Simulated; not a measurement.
# ZrGeSe: a short molecular-dynamics run

Aim: set ZrGeSe (a distorted structure, 6 atoms, not relaxed) in motion for 60 steps of 3 fs under a Langevin thermostat at 900 K, and see how temperature, energy and positions respond.

Program: an electronic-structure code. Level of theory: DFT PBE, plane waves, PAW, scalar-relativistic, no spin polarisation. These are calculated values, not measurements.

### 1 The starting structure

The cell holds 6 atoms (Ge2Se2Zr2): a = 3.792 Å, b = 3.793 Å, c = 8.385 Å, α = 90.30°, β = 89.41°, γ = 89.74°.

Structure file:

```
Zr Se Ge
1.0
     3.79238    0.00853    0.01933
     0.00853    3.79301   -0.00975
     0.04314   -0.02175    8.38517
Zr Se Ge
2 2 2
Cartesian
  0.0366 2.0019 2.2244
  1.8814 0.0422 6.1727
  0.0668 1.8851 5.1587
  1.8432 -0.0010 3.1995
  3.8049 3.7026 8.3757
  1.9022 1.8706 0.0182
```

### 2 The run

The input, input.yaml:

```yaml
crystal:
  lattice:
    - [3.792383, 0.008526, 0.019331]
    - [0.008526, 3.793009, -0.009746]
    - [0.043143, -0.02175, 8.385172]
  atoms:
    - { symbol: Zr, position: [0.005437, 0.529298, 0.265875] }
    - { symbol: Zr, position: [0.487708, 0.014257, 0.735031] }
    - { symbol: Se, position: [0.009489, 0.50051, 0.615777] }
    - { symbol: Se, position: [0.481693, 0.000824, 0.380453] }
    - { symbol: Ge, position: [0.989742, 0.979649, 0.997731] }
    - { symbol: Ge, position: [0.500456, 0.492049, 0.001585] }
kpoints:
  mp_grid: { grid: [4, 4, 2] }
magnetization:
  spin_polarized: false
scf:
  occupations: { method: fermi_dirac, width: 0.05 }
hamiltonian:
  pseudopotentials: { kind: paw }
  xc: pbe
basis:
  ecutwfc: 420
md:
  timestep: 3.0
  n_steps: 60
  ensemble: nvt_langevin
  temperature: 900.0
  initial_velocities: maxwell_boltzmann
  seed: 458273
```

Run with:

```
$ dft run input.yaml --threads 2 --pin off --max-ram 2560MiB --backend cpu --events-out ev --progress --plain --runs-dir out
```

What it wrote, shortened:

```text
Warning: md: disabling space-group detection — thermal motion breaks the input geometry's symmetry, so no spatial operation reduces the k-mesh or symmetrises the density; time reversal is kept, so that k and −k are solved as one point where they differ and the mesh holds both, and exact [...]
Warning: RAYON_NUM_THREADS=2 ignored (pool sized by the plan → 2); use --threads N
[...]
Pseudopotentials: kind: paw
Pseudopotential: Zr, paw, valence charge 12, recommended cutoff 420 eV (normal), Zr.paw
Pseudopotential: Se, paw, valence charge 16, recommended cutoff 420 eV (normal), Se.paw
Pseudopotential: Ge, paw, valence charge 14, recommended cutoff 420 eV (normal), Ge.paw
Functional definition: PBE
[...]
Crystal: 6 atoms, lattice volume = 120.612 Å³
Basis set: ecut = 420 eV, 2361 PW (Γ), exchange–correlation on 54×54×120 points (8 copies of the dense FFT grid, shifted against one another)
Bands: 51, of which v1, the nominal top of the filled ones, is band 42 counted from 1 (41 counted from 0)
Symmetry: 1 space group operations
k-points: 20 of 32 (time reversal used)
[...]
SCF iter   1: F=—  HF=-27901.906638 eV  |F-HF|=—  |Δ(HF+E_count)|=         —  Δρ=3.95e-3  dr2=1.70e-2  ethr=1.77e-3  ⟨swp⟩=6.8  Hψ=3881  notcnv=0
[...]
md step     0: t =     0.00 fs  T =   750.0 K  F+E_penalty+E_count = -27901.91041353 eV  E_kin = 0.581670 eV  (9 SCF iters)
[...]
md step     1: t =     3.00 fs  T =   813.4 K  F+E_penalty+E_count = -27901.90824420 eV  E_kin = 0.630809 eV  (7 SCF iters)
[...]
SCF iter   6: F=—  HF=-27901.899271 eV  |F-HF|=—  |Δ(HF+E_count)|=   8.20e-8  Δρ=3.85e-6  dr2=1.48e-8  ethr=1.45e-10  ⟨swp⟩=2.0  Hψ=1821  notcnv=0
```

### 3 More of the same log

Output, continued, shortened:

```text
SCF iter   7: F=-27901.899271 eV  HF=-27901.899271 eV  |F-HF|=3.85e-9  |Δ(HF+E_count)|=   4.66e-9  Δρ=1.18e-6  dr2=1.53e-9  ethr=7.14e-12  ⟨swp⟩=4.0  Hψ=3628  notcnv=0
[...]
md step     2: t =     6.00 fs  T =  1076.0 K  F+E_penalty+E_count = -27901.89927136 eV  E_kin = 0.834505 eV  (7 SCF iters)
[...]
md step    16: t =    48.00 fs  T =   439.5 K  F+E_penalty+E_count = -27901.52490774 eV  E_kin = 0.340891 eV  (7 SCF iters)
[...]
md step    30: t =    90.00 fs  T =   614.2 K  F+E_penalty+E_count = -27901.38440567 eV  E_kin = 0.476367 eV  (7 SCF iters)
[...]
md step    44: t =   132.00 fs  T =  1285.6 K  F+E_penalty+E_count = -27901.74355397 eV  E_kin = 0.997088 eV  (7 SCF iters)
[...]
md step    58: t =   174.00 fs  T =   697.7 K  F+E_penalty+E_count = -27901.67545258 eV  E_kin = 0.541091 eV  (7 SCF iters)
md step    59: t =   177.00 fs  T =   664.5 K  F+E_penalty+E_count = -27901.65792074 eV  E_kin = 0.515382 eV  (6 SCF iters)
[...]
md step    60: t =   180.00 fs  T =   958.8 K  F+E_penalty+E_count = -27901.64276053 eV  E_kin = 0.743609 eV  (9 SCF iters)
SCF converged after 9 iterations
Free energy (F): -27901.642761 eV
[...]
E sigma→0 (E₀):  -27901.639506 eV
Entropy (-TS):   -0.006509 eV (-1.085 meV/atom)
Fermi energy:    13.028048 eV
[...]
--- Forces (eV/Å), atoms counted from 1 ---
  atom   1  Zr    -0.69979407    -0.56051362     0.51802300
  atom   2  Zr     0.04946772    -1.04266541     0.56831625
  atom   3  Se    -0.48593844     0.64810791     0.43425773
  atom   4  Se     1.17042490     1.08452277    -0.26029768
  atom   5  Ge    -0.08450002    -0.58562015    -0.82581907
  atom   6  Ge     0.05035338     0.45616305    -0.43446609
[...]
--- MD trajectory: 60 steps, t = 0.0 → 180.0 fs ---
  final state: T = 958.8 K   F+E_penalty+E_count = -27901.64276053 eV   E_kin = 0.743609 eV
```

It took 19 min on 2 threads of an Arm CPU, shared host; peak memory 0.58 GiB.

### 4 What the atoms did

The trajectory, every 3 steps (energies from step 0); msd is the mean square displacement from the start, the centre of mass held:

| time (fs) | T (K) | potential energy change (meV/atom) | msd Zr (Å²) | msd Se (Å²) | msd Ge (Å²) |
| --- | --- | --- | --- | --- | --- |
| 0.0 | 750 | 0.0 | 0.000 | 0.000 | 0.000 |
| 9.0 | 984 | 4.4 | 0.003 | 0.001 | 0.003 |
| 18.0 | 1040 | 19.1 | 0.012 | 0.003 | 0.011 |
| 27.0 | 750 | 41.5 | 0.024 | 0.007 | 0.021 |
| 36.0 | 623 | 57.7 | 0.040 | 0.010 | 0.025 |
| 45.0 | 385 | 63.1 | 0.058 | 0.013 | 0.023 |
| 54.0 | 467 | 66.9 | 0.075 | 0.015 | 0.019 |
| 63.0 | 883 | 67.1 | 0.091 | 0.019 | 0.016 |
| 72.0 | 890 | 70.5 | 0.104 | 0.022 | 0.014 |
| 81.0 | 839 | 78.9 | 0.112 | 0.026 | 0.014 |
| 90.0 | 614 | 87.7 | 0.114 | 0.032 | 0.016 |
| 99.0 | 432 | 96.8 | 0.115 | 0.037 | 0.021 |
| 108.0 | 641 | 91.3 | 0.107 | 0.039 | 0.027 |
| 117.0 | 854 | 68.9 | 0.085 | 0.037 | 0.031 |
| 126.0 | 995 | 43.4 | 0.062 | 0.033 | 0.029 |
| 135.0 | 1281 | 21.6 | 0.042 | 0.025 | 0.029 |
| 144.0 | 1324 | 11.9 | 0.029 | 0.020 | 0.030 |
| 153.0 | 1174 | 9.9 | 0.019 | 0.018 | 0.030 |
| 162.0 | 1004 | 18.4 | 0.013 | 0.020 | 0.030 |
| 171.0 | 832 | 34.7 | 0.010 | 0.024 | 0.031 |
| 180.0 | 959 | 44.6 | 0.010 | 0.025 | 0.030 |

time (fs), T (K) and a bar:
```
      0.0        750 ###########
      9.0        984 ###################
     15.0        916 ################
     24.0        766 ###########
     30.0        766 ###########
     39.0        540 ###
     48.0        440 
     54.0        467 #
     63.0        883 ###############
     69.0        762 ###########
     78.0        696 #########
     87.0        720 ##########
     93.0        440 
    102.0        554 ####
    111.0        673 ########
    117.0        854 ##############
    126.0        995 ###################
    132.0       1286 #############################
    141.0       1320 ##############################
    150.0       1266 ############################
    156.0       1056 #####################
    165.0       1014 ####################
    171.0        832 #############
    180.0        959 ##################
```

### 5 Frames from the trajectory

Extended XYZ, with forces in eV/Å:

```xyz
6
Lattice="3.792 0.009 0.019 0.009 3.793 -0.010 0.043 -0.022 8.385" Properties=species:S:1:pos:R:3:forces:R:3 pbc="T T T" time_fs=24.0 T=766 dE=0.2050
Zr   -0.063    2.057    2.179    0.084   -1.122    0.353
Zr    2.017   -0.021    6.137   -0.750   -0.074    0.275
Se    0.031    1.931    5.145    0.147   -0.190    0.263
Se    1.798    0.067    3.217    0.355    0.271   -0.484
Ge    3.707    3.696    8.434    0.931    0.243   -0.603
Ge    1.930    1.720   -0.036   -0.767    0.872    0.197
6
Lattice="3.792 0.009 0.019 0.009 3.793 -0.010 0.043 -0.022 8.385" Properties=species:S:1:pos:R:3:forces:R:3 pbc="T T T" time_fs=45.0 T=385 dE=0.3785
Zr   -0.205    2.021    2.158    0.883   -0.899    0.834
Zr    2.086   -0.086    6.181   -1.334    0.306   -0.265
Se    0.010    1.951    5.131    0.569   -0.555    0.365
Se    1.787    0.097    3.204   -0.119   -0.012   -0.437
Ge    3.744    3.667    8.456    0.919    0.326   -0.728
Ge    1.941    1.676   -0.055   -0.918    0.835    0.231
6
Lattice="3.792 0.009 0.019 0.009 3.793 -0.010 0.043 -0.022 8.385" Properties=species:S:1:pos:R:3:forces:R:3 pbc="T T T" time_fs=66.0 T=768 dE=0.4105
Zr   -0.300    1.930    2.146    1.553   -0.089    0.590
Zr    2.113   -0.169    6.217   -1.481    0.787   -0.550
Se    0.031    1.921    5.166    0.606   -0.743    0.156
Se    1.778    0.107    3.158   -0.465   -0.496   -0.078
Ge    3.811    3.691    8.415    0.495   -0.078   -0.184
Ge    1.918    1.679   -0.050   -0.708    0.620    0.066
6
Lattice="3.792 0.009 0.019 0.009 3.793 -0.010 0.043 -0.022 8.385" Properties=species:S:1:pos:R:3:forces:R:3 pbc="T T T" time_fs=90.0 T=614 dE=0.5260
Zr   -0.314    1.775    2.138    1.565    0.874   -0.174
Zr    2.095   -0.263    6.255   -1.250    1.220   -1.494
Se    0.048    1.854    5.184    0.380   -0.755   -0.008
Se    1.735    0.084    3.072   -0.390   -1.160    0.329
Ge    3.881    3.704    8.283    0.031   -0.381    0.922
Ge    1.891    1.722   -0.080   -0.336    0.203    0.425
6
Lattice="3.792 0.009 0.019 0.009 3.793 -0.010 0.043 -0.022 8.385" Properties=species:S:1:pos:R:3:forces:R:3 pbc="T T T" time_fs=114.0 T=800 dE=0.4658
Zr   -0.271    1.704    2.110    0.821    0.795   -0.440
Zr    2.051   -0.295    6.238   -0.706    1.180   -1.607
Se    0.051    1.811    5.192    0.147   -0.788   -0.237
Se    1.674   -0.022    2.984    0.252   -0.873    0.563
Ge    3.938    3.693    8.244   -0.605   -0.546    0.956
Ge    1.864    1.698   -0.126    0.090    0.232    0.765
6
Lattice="3.792 0.009 0.019 0.009 3.793 -0.010 0.043 -0.022 8.385" Properties=species:S:1:pos:R:3:forces:R:3 pbc="T T T" time_fs=135.0 T=1281 dE=0.1298
Zr   -0.206    1.683    2.058    0.234    0.199   -0.227
Zr    1.959   -0.269    6.151   -0.103    0.456   -0.777
Se    0.040    1.727    5.136   -0.305   -0.432   -0.113
Se    1.638   -0.201    2.956    0.704   -0.014    0.510
Ge    3.910    3.653    8.267   -0.700   -0.559    0.219
Ge    1.844    1.664   -0.146    0.170    0.349    0.387
6
Lattice="3.792 0.009 0.019 0.009 3.793 -0.010 0.043 -0.022 8.385" Properties=species:S:1:pos:R:3:forces:R:3 pbc="T T T" time_fs=156.0 T=1056 dE=0.0684
Zr   -0.147    1.652    1.977   -0.230   -0.285    0.335
Zr    1.905   -0.245    6.030    0.005   -0.318   -0.009
Se    0.000    1.580    5.042   -0.415    0.187    0.028
Se    1.615   -0.367    2.988    1.001    0.608    0.037
Ge    3.863    3.620    8.227   -0.466   -0.538   -0.198
Ge    1.834    1.647   -0.163    0.105    0.346   -0.193
6
Lattice="3.792 0.009 0.019 0.009 3.793 -0.010 0.043 -0.022 8.385" Properties=species:S:1:pos:R:3:forces:R:3 pbc="T T T" time_fs=180.0 T=959 dE=0.2677
Zr   -0.088    1.625    1.927   -0.700   -0.561    0.518
Zr    1.850   -0.182    5.909    0.049   -1.043    0.568
Se   -0.035    1.498    4.888   -0.486    0.648    0.434
Se    1.641   -0.478    2.981    1.170    1.085   -0.260
Ge    3.771    3.603    8.232   -0.085   -0.586   -0.826
Ge    1.811    1.629   -0.210    0.050    0.456   -0.434
```

### 6 Outcome

```
                             quantity                            value
                               length                 60 steps of 3 fs
     temperature, first and last step                    750 and 959 K
             temperature, second half   mean 906 K, from 389 to 1324 K
        potential energy, second half      +47 meV/atom from the start
mean square displacement, second half  Zr 0.055, Se 0.028, Ge 0.028 Å²
```

What this shows: Against a set 900 K the second half averages 906 K with a spread of 282 K (in equilibrium 6 atoms would scatter by about 300 K, over a far longer run). No atom gets farther than 0.35 Å from its start, with the drift of the whole removed, against a typical distance of 2.7 Å between sites at the start. 180 fs on 6 atoms is far too short and small for converged averages.
